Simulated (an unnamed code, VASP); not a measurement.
# Si31C31N (N_C-V_Si): VASP beside the unnamed code

Aim: how closely do two programs agree when they are given the same cell, functional and k mesh? The cell is taken from a series of runs on this material, whose earlier steps may have relaxed, scaled, displaced or heated it; both programs get it as it stands.

Method: plane waves, with VASP 6.6.1 beside it; PBE0, in the unnamed code.

### Step 1. Starting point

The cell holds 63 atoms: 31 Si, 31 C and 1 N. Its edges and angles: a = 8.759 Å, b = 8.759 Å, c = 8.759 Å, α = 90.0°, β = 90.0°, γ = 90.0°. It derives from SiC (SiC (F-43m)). Nearest the centre at fractional (0.438, 0.438, 0.438): N63 at 1.23 Å, Si8 at 2.35 Å, Si11 at 2.36 Å, Si18 at 2.36 Å, C45 at 2.56 Å, C52 at 2.57 Å, C55 at 2.57 Å, C36 at 3.20 Å. The cell carries charge −1.

Structure file:

```xyz
63
Lattice="8.7595 0.0000 0.0000 0.0000 0.0000 -8.7595 0.0000 8.7595 0.0000" Properties=species:S:1:pos:R:3 pbc="T T T"
Si    0.0037    8.7528   -0.0007
Si    0.0006    2.1817   -2.1890
Si    2.1920    2.1817   -8.7571
Si    2.1920    8.7497   -2.1891
Si    0.0077    4.3727   -0.0047
Si    0.0082    6.5546   -2.1947
Si    2.1977    6.5545   -0.0053
Si    2.2052    4.3229   -2.2022
Si    0.0077    8.7567   -4.3800
Si    0.0083    2.1873   -6.5619
Si    2.2052    2.1948   -4.3303
Si    2.1977    8.7573   -6.5619
Si    0.0052    4.3745   -4.3819
Si    0.0127    6.5648   -6.5722
Si    2.2147    6.5506   -4.3833
Si    2.2147    4.3758   -6.5579
Si    4.3830    8.7568   -0.0047
Si    4.3333    2.1947   -2.2021
Si    6.5649    2.1873   -0.0053
Si    6.5649    8.7573   -2.1946
Si    4.3849    4.3745   -0.0021
Si    4.3862    6.5507   -2.2116
Si    6.5752    6.5648   -0.0096
Si    6.5610    4.3759   -2.2116
Si    4.3849    8.7541   -4.3819
Si    4.3861    2.2041   -6.5582
Si    6.5611    2.2041   -4.3831
Si    6.5752    0.0022   -6.5722
Si    4.3885    6.5621   -6.5694
Si    6.5724    6.5621   -4.3855
Si    6.5726    4.3782   -6.5696
C     1.0917    3.2747   -1.0887
C     1.0916    1.0813   -3.2821
C     3.2851    1.0813   -1.0886
C     1.0993    7.6532   -1.0963
C     1.1217    5.4450   -3.2865
C     3.2895    5.4450   -1.1187
C     3.2873    7.6601   -3.2843
C     1.1217    3.2790   -5.4523
C     1.0994    1.0889   -7.6606
C     3.2894    1.1112   -5.4524
C     3.2873    3.2769   -7.6675
C     1.0970    7.6664   -5.4721
C     1.0970    5.4647   -7.6738
C     3.1937    5.5830   -5.5904
C     3.2937    7.6704   -7.6778
C     5.4554    3.2790   -1.1187
C     5.4554    1.1112   -3.2864
C     7.6637    1.0890   -1.0963
C     7.6704    3.2769   -3.2843
C     5.4751    7.6664   -1.0939
C     5.5935    5.5832   -3.1906
C     7.6768    5.4648   -1.0940
C     7.6808    7.6704   -3.2907
C     5.5937    3.1829   -5.5908
C     5.4752    1.0866   -7.6739
C     7.6769    1.0865   -5.4722
C     7.6809    3.2833   -7.6778
C     5.4849    7.6663   -5.4820
C     5.4849    5.4745   -7.6737
C     7.6767    5.4746   -5.4819
C     7.6709    7.6605   -7.6679
N     3.1246    3.1141   -3.1215
```

### Step 2. The unnamed code: single point, PBE0

The unnamed code runs on its default PAW (the set named soft_2) files.

With cell and atoms fixed, the geometry can't cause a difference; cores, projectors, grids and the points listed under the comparison can.

The input, input.yaml:

```yaml
crystal:
  checkpoint: "../qm1_M2.relax_smeared.run"
  host: checkpoint
total_charge: -1
basis:
  ecutwfc: 420
  xc_grid: 2
hamiltonian:
  xc: pbe0
kpoints:
  mp_grid: { grid: [1, 1, 1] }
magnetization:
  spin_polarized: true
  initial_magnetization: 2
  spin_locking: { lock_magnetization: hard }
scf:
  occupations: { method: fermi_dirac, width: 0.01 }
  max_iter: 60
output:
  forces: true
  eigenvalues: true
  charged_corrections:
    epsilon: 7.0
    static_epsilon: 10.39
    defect_position: [0.4375, 0.4375, 0.4375]
  eigenstates: { localisation: true }
  populations: true
  efg: {}
  write_density: true
  write_potential: true
  volumetric_format: npy
checkpoint:
  read: "../qm1_M2.relax_smeared.run"
  write: "../qm1_M2.point.run"
  compress: false
  write_wavefunctions: false
  write_every: 100000
```

On the command line:

```console
$ dft run input.yaml --threads 4 --pin off --max-ram 11304MiB --backend cpu --events-out ev --progress --plain --runs-dir out
```

Log:

```text
Warning: the atoms were moved onto the symmetric positions of the space group found under crystal.symmetry.tolerance 1.0e-5 (fractional; no operation is sought that the atoms, as they stand in a round, miss by more than twice it, and no atom is moved by as much as it), and the run uses the moved positions. Before a round's move an operation carried an atom to 1.49e-4 Å from where it should land, the largest such dist [...]
[...]
atom  52  Si V_zz =    +0.226594   η = 0.4556   by run symmetry: allowed
            electrostatic potential = -1360.989489 V   contact ρ = 12793.093189 e/Å³   contact ρ_s (e/Å³): all electrons -0.055957, valence -0.055413
  atom  53  C  V_zz =    +2.167139   η = 0.0635   by run symmetry: allowed
            electrostatic potential = -418.211905 V   contact ρ = 865.812913 e/Å³   contact ρ_s (e/Å³): all electrons +0.638819, valence +0.977917
  atom  54  C  V_zz =    +0.105526   η = 0.7809   by run symmetry: allowed
            electrostatic potential = -417.775025 V   contact ρ = 864.699433 e/Å³   contact ρ_s (e/Å³): all electrons +0.072024, valence +0.100742
  atom  55  C  V_zz =    +0.105526   η = 0.7809   by run symmetry: allowed
            electrostatic potential = -417.775025 V   contact ρ = 864.699433 e/Å³   contact ρ_s (e/Å³): all electrons +0.072024, valence +0.100742
  atom  56  C  V_zz =    +0.329672   η = 0.7023   by run symmetry: allowed
            electrostatic potential = -417.767790 V   contact ρ = 864.634138 e/Å³   contact ρ_s (e/Å³): all electrons +0.062791, valence +0.076618
  atom  57  Si V_zz =    -2.180763   η = 0.1921   by run symmetry: allowed
            electrostatic potential = -1361.270156 V   contact ρ = 12792.916739 e/Å³   contact ρ_s (e/Å³): all electrons -0.199850, valence -0.196344
  atom  58  Si V_zz =    -2.180763   η = 0.1921   by run symmetry: allowed
            electrostatic potential = -1361.270156 V   contact ρ = 12792.916739 e/Å³   contact ρ_s (e/Å³): all electrons -0.199850, valence -0.196344
  atom  59  Si V_zz =    -2.176679   η = 0.1939   by run symmetry: allowed
            electrostatic potential = -1361.269958 V   contact ρ = 12792.916864 e/Å³   contact ρ_s (e/Å³): all electrons -0.200125, valence -0.196614
  atom  60  C  V_zz =    +0.106560   η = 0.2986   by run symmetry: allowed
            electrostatic potential = -417.788779 V   contact ρ = 864.544674 e/Å³   contact ρ_s (e/Å³): all electrons -0.005699, valence -0.003444
  atom  61  C  V_zz =    +0.106587   η = 0.3009   by run symmetry: allowed
            electrostatic potential = -417.788670 V   contact ρ = 864.544701 e/Å³   contact ρ_s (e/Å³): all electrons -0.005666, valence -0.003406
  atom  62  C  V_zz =    +0.106587   η = 0.3009   by run symmetry: allowed
            electrostatic potential = -417.788670 V   contact ρ = 864.544701 e/Å³   contact ρ_s (e/Å³): all electrons -0.005666, valence -0.003406
  atom  63  C  V_zz =    -0.018205   η = 0.0278   by run symmetry: allowed
            electrostatic potential = -417.723625 V   contact ρ = 864.538891 e/Å³   contact ρ_s (e/Å³): all electrons -0.009328, valence -0.009034
--- Charged-cell corrections in eV (Makov–Payne, q = -1.000 e, ε = 7.000 of the electrons, 10.390 with the ions) ---
  F (periodic)     = -27895.211571  (uncorrected; the corrections below are reported, never added to it)
  E_corr1          = +0.333159  (monopole, q²α_M/2εL)
  F Makov-Payne    = n/a  (the rows are of the electrons' constant alone; dft place-levels tells what screens the charge)
  no potential alignment in this run, which stands beside a crystal: run the host's input off dft write-host-input, and read the two finished runs by dft place-levels (neither reads a slab, a wire or a sheet, whose cell leaves a vacuum)
--- Band table (eV) ---
  k-point 0 ↑: bands = ["-9.5442", "-8.6064", "-7.2457", "-7.2456", "-7.2079", "-7.2079", "-7.0300", "-6.6679", "-5.7474", "-5.7473", "-5.7359", "-5.7359", "-5.7109", "-5.7109", "-5.6702", "-5.6649", "-5.6097", "-5.6097", "-5.3466", "-5.2919", "-5.0937", "-5.0937", "-4.7860", "-3.8216", "-3.5717", "-3.5717", "-3.4843", "-3.3531", "-3.3464", "-3.3463", "-3.2177", "-3.2177", "-1.3169", "-1.3169", "-1.2681", "-1.2208",  [...]
  k-point 0 ↓: bands = ["-9.5374", "-8.5742", "-7.2272", "-7.2271", "-7.1438", "-7.1437", "-6.9873", "-6.6456", "-5.7156", "-5.7156", "-5.7113", "-5.7113", "-5.6602", "-5.6601", "-5.6559", "-5.6417", "-5.5265", "-5.5264", "-5.3113", "-5.2708", "-4.9778", "-4.9777", "-4.5699", "-3.5686", "-3.5351", "-3.5350", "-3.4177", "-3.3257", "-3.3257", "-3.3161", "-2.8751", "-2.8747", "-1.2828", "-1.2828", "-1.2521", "-1.1974",  [...]
--- Löwdin populations: 63 sites ---
  site symbol       q [e]    m [muB]
     0     Si      2.9243    -0.0004
     1     Si      2.9217    -0.0011
     2     Si      2.9217    -0.0011
     3     Si      2.9217    -0.0011
     4      C      5.0290     0.0020
     5      C      5.0291     0.0020
     6      C      5.0291     0.0020
     7      N      5.9478    -0.0005
     8     Si      2.9277     0.0054
     9     Si      2.9262    -0.0021
    10     Si      2.9262    -0.0021
    11     Si      2.8185    -0.0021
    12      C      5.0143     0.0006
    13      C      5.0149     0.0028
    14      C      5.0149     0.0028
    15      C      5.0193     0.0031
    16     Si      2.9277     0.0054
    17     Si      2.9261    -0.0021
    18     Si      2.8185    -0.0021
    19     Si      2.9262    -0.0021
    20      C      5.0149     0.0028
    21      C      5.0144     0.0006
    22      C      5.0149     0.0028
    23      C      5.0193     0.0031
[...]
55      C      5.0123     0.0233
    56     Si      2.9078    -0.0187
    57     Si      2.9078    -0.0187
    58     Si      2.9078    -0.0187
    59      C      5.0181     0.0033
    60      C      5.0180     0.0033
    61      C      5.0180     0.0033
    62      C      5.0156    -0.0006
  spilling = 0.010570 (of n_electrons = 254.000000)
```

Wall time 2.7 min (4 threads of Arm Neoverse V1, shared host); peak memory 2 GiB.

### Step 3. VASP: single point, PBE0

The same cell, functional, mesh and smearing now go to VASP, with its own data sets.

Lines of VASP's logs that name or quote its potential files are left out.

The run reads the wave functions of an earlier VASP run, which isn't shown here.

The input, INCAR:

```
SYSTEM = Si31C31N
PREC = Accurate
ENCUT = 520
EDIFF = 1E-06
NELM = 100
ISMEAR = -1
SIGMA = 0.01
LREAL = Auto
ALGO = Normal
LHFCALC = .TRUE.
AEXX = 0.25
GGA = PE
LASPH = .TRUE.
NELECT = 254
NBANDS = 171
ISPIN = 2
MAGMOM = 0 -0 -0 -0 0 -0 -0 0 0 -0 0 -0 0 -0 -0 -0 0 0 -0 -0 0 -0 -0 -0 0 -0 -0 -0 -0 -0 -0 0 0 0 0 0 0 0 0 0 0 0 0.03 0.03 0.32 0.02 0 0 0 0 0.03 0.32 0.03 0.02 0.32 0.03 0.03 0.02 0 0 0 -0 -0
PRECFOCK = Fast
LORBIT = 11
LWAVE = .FALSE.
LCHARG = .FALSE.
ISIF = 2
NUPDOWN = 2
```

The input, POSCAR:

```
Si31C31N
1.0
    8.7594544956      0.0000000000      0.0000000000
    0.0000000000      0.0000000000     -8.7594544956
    0.0000000000      8.7594544956      0.0000000000
Si C N
31 31 1
Direct
    0.0004242450      0.0000819496      0.9992375927
    0.0000720528      0.2499065438      0.2490674415
    0.2502484519      0.9997327924      0.2490637703
    0.2502494831      0.2499090106      0.9988874618
    0.0008838914      0.0005372740      0.4992002345
    0.0009418065      0.2505516633      0.7482835530
    0.2508946287      0.0006011606      0.7482806610
    0.2517508721      0.2514095724      0.4935168716
    0.0008829657      0.5000339528      0.9996909199
    0.0009508427      0.7491243898      0.2497051240
    0.2517476975      0.4943550310      0.2505605679
    0.2508905997      0.7491260629      0.9997505255
    0.0005888787      0.5002488430      0.4994044868
    0.0014476719      0.7502933288      0.7494534837
    0.2528301123      0.5004031022      0.7478341335
    0.2528322163      0.7486700417      0.4995551281
    0.5003762119      0.0005366361      0.9996920497
    0.4946993478      0.2514011409      0.2505551484
    0.7494682806      0.0006019049      0.2497070248
    0.7494676484      0.2505433041      0.9997561286
    0.5005890807      0.0002431954      0.4994014319
    0.5007434125      0.2524828984      0.7478422872
    0.7506348133      0.0010963085      0.7494543718
    0.7490194159      0.2524797173      0.4995595226
    0.5005883505      0.5002435335      0.9993904049
    0.5007300397      0.7486963208      0.2516221404
    0.7490351693      0.5003878509      0.2516236545
    0.7506377896      0.7502950506      0.0002471433
    0.5009982172      0.7499796055      0.7491394443
    0.7503262085      0.5006609209      0.7491470194
    0.7503379012      0.7499980247      0.4998308650
    0.1246291018      0.1242870991      0.3738498522
    0.1246250023      0.3746867713      0.1234442612
    0.3750334436      0.1242806862      0.1234391187
    0.1255036555      0.1251612995      0.8737127221
    0.1280508434      0.3751905713      0.6216123837
    0.3755345439      0.1277093847      0.6216090197
    0.3752818900      0.3749390146      0.8744920839
    0.1280525525      0.6224514788      0.3743440092
    0.1255050107      0.8745576710      0.1243160145
    0.3755310204      0.6224536757      0.1268605744
    0.3752829815      0.8753364894      0.3740953181
    0.1252362831      0.6247051518      0.8752163912
    0.1252397183      0.8760562626      0.6238667409
    0.3645965504      0.6382159687      0.6373737388
    0.3760172384      0.8765175161      0.8756703435
    0.6227983073      0.1277079644      0.3743420925
    0.6227973400      0.3751872294      0.1268616022
    0.8749009743      0.1251586827      0.1243197381
    0.8756743291      0.3749433774      0.3741029367
    0.6250506667      0.1248878396      0.8752195701
    0.6385701477      0.3642465905      0.6373860468
    0.8764037031      0.1248891646      0.6238718771
    0.8768600119      0.3756754198      0.8756760930
    0.6385944814      0.6382538646      0.3633712281
    0.6250571007      0.8760653311      0.1240438071
    0.8764088581      0.6247159444      0.1240426290
    0.8768641058      0.8765192543      0.3748326540
    0.6261725038      0.6258328443      0.8752080904
    0.6261699325      0.8760516369      0.6249873806
    0.8763944285      0.6258310332      0.6249923807
    0.8757286146      0.8753816676      0.8745383268
    0.3567087234      0.3563628799      0.3555128848
```

The input, KPOINTS:

```
Automatic mesh
0
Gamma
1 1 1
0 0 0
```

The projector-augmented-wave data sets are Si, C and N (PBE family, release 64).

On the command line:

```console
$ export OMP_NUM_THREADS=3
$ mpirun -np 1 vasp_gam
```

Log:

```text
[banner, memory and clock lines left out]
running    1 mpi-ranks, on    1 nodes
[...]
Offloading initialized ...    1 GPUs detected
[...]
LDA part: xc-table for (Slater+PW92), standard interpolation
 found WAVECAR, reading the header
 POSCAR, INCAR and KPOINTS ok, starting setup
[...]
reading WAVECAR
 the WAVECAR file was read successfully
 initial charge from wavefunction
 entering main loop
       N       E                     dE             d eps       ncg     rms          rms(c)
DAV:   1    -0.570169102588E+03   -0.57017E+03   -0.94978E+00   696   0.741E+00    0.146E+01
DAV:   2    -0.570268278699E+03   -0.99176E-01   -0.33794E-01   752   0.128E+00    0.107E+01
DAV:   3    -0.570255621452E+03    0.12657E-01   -0.18498E-02   754   0.326E-01    0.629E+00
DAV:   4    -0.570249961144E+03    0.56603E-02   -0.60391E-03   778   0.168E-01    0.363E+00
[...]
DAV:   9    -0.570247286344E+03    0.19844E-04   -0.12558E-05   786   0.976E-03    0.218E-01
DAV:  10    -0.570247281960E+03    0.43838E-05   -0.65257E-06   688   0.586E-03    0.124E-01
DAV:  11    -0.570247281321E+03    0.63923E-06   -0.82895E-07   394   0.262E-03
   1 F= -.57024728E+03 E0= -.57024728E+03  d E =-.785802E-13  mag=     2.0000
```

Parts of OUTCAR (step 3):

```text
  FREE ENERGIE OF THE ION-ELECTRON SYSTEM (eV)
  ---------------------------------------------------
  free  energy   TOTEN  =      -570.2472813209 eV

  energy  without entropy=     -570.2472813209  energy(sigma->0) =     -570.24728132

 magnetization (x)
# of ion       s       p       d       tot
------------------------------------------
    1       -0.000  -0.000   0.000  -0.000
    2       -0.000  -0.000   0.000  -0.000
    3       -0.000  -0.000   0.000  -0.000
    4       -0.000  -0.000   0.000  -0.000
    5       -0.001   0.007   0.000   0.006
    6       -0.000  -0.001   0.000  -0.001
    7       -0.000  -0.001   0.000  -0.001
    8       -0.000   0.000   0.000  -0.000
    9       -0.001   0.007   0.000   0.006
   10       -0.000  -0.001   0.000  -0.001
   11       -0.000   0.000   0.000  -0.000
   12       -0.000  -0.001   0.000  -0.001
   13       -0.000   0.000   0.000  -0.000
[...]
--------------------------------------------------
tot          0.057   0.990   0.000   1.046
```

The run ends at a pressure of -2.47 GPa, with forces up to 0.022 eV/Å.

### Step 4. Comparison

Known differences besides the potentials themselves: exact exchange at q = 0 is treated differently, which shows on coarse meshes; VASP keeps PBE cores, the unnamed code makes them for the functional; the cutoff is 420 eV in the unnamed code and 520 eV in VASP (PREC = Accurate, projectors in real space); VASP takes a coarser grid for exact exchange (PRECFOCK = Fast); site moments are counted in spheres of each program's own size. Total energies have different zeros and are not compared.

The two programs side by side:

```
                             quantity  unnamed  VASP  difference
total moment, fixed by the input (μB)    2.00  2.00        0.00
                   moment on C52 (μB)    0.32  0.30       +0.02
                   moment on C55 (μB)    0.32  0.30       +0.02
                   moment on C45 (μB)    0.32  0.30       +0.02
```

The largest component of a force difference here is 13 meV/Å. The cell carries a charge of -1 e against a uniform background, so its pressure also hangs on how the neutralising background is counted, and in a defect's cell a gap may be the spacing between its levels.

### Step 5. Summary of results

```json
{"difference in moment on C55 (single point, PBE0)": "0.019 μB"}
```

In words: The difference in moment on C55 is 0.019 μB (single point, PBE0). How closely two codes agree says nothing of how well the functional describes the real material.

[Lines on the potential files, build, host, timing and source positions are cut from VASP's logs without a mark.]

[Logs are printed without paths, hosts, clocks, repeated set-up lines and the standing remarks that a program may print on its own settings, such as how far it seeks lower states.]

[Hosts, paths, dates, database ids (printed as entryN), source tags and the programs' standing remarks are cut or masked in the printed files.]

[VASP runs that did not converge can be left out without a line of their own.]
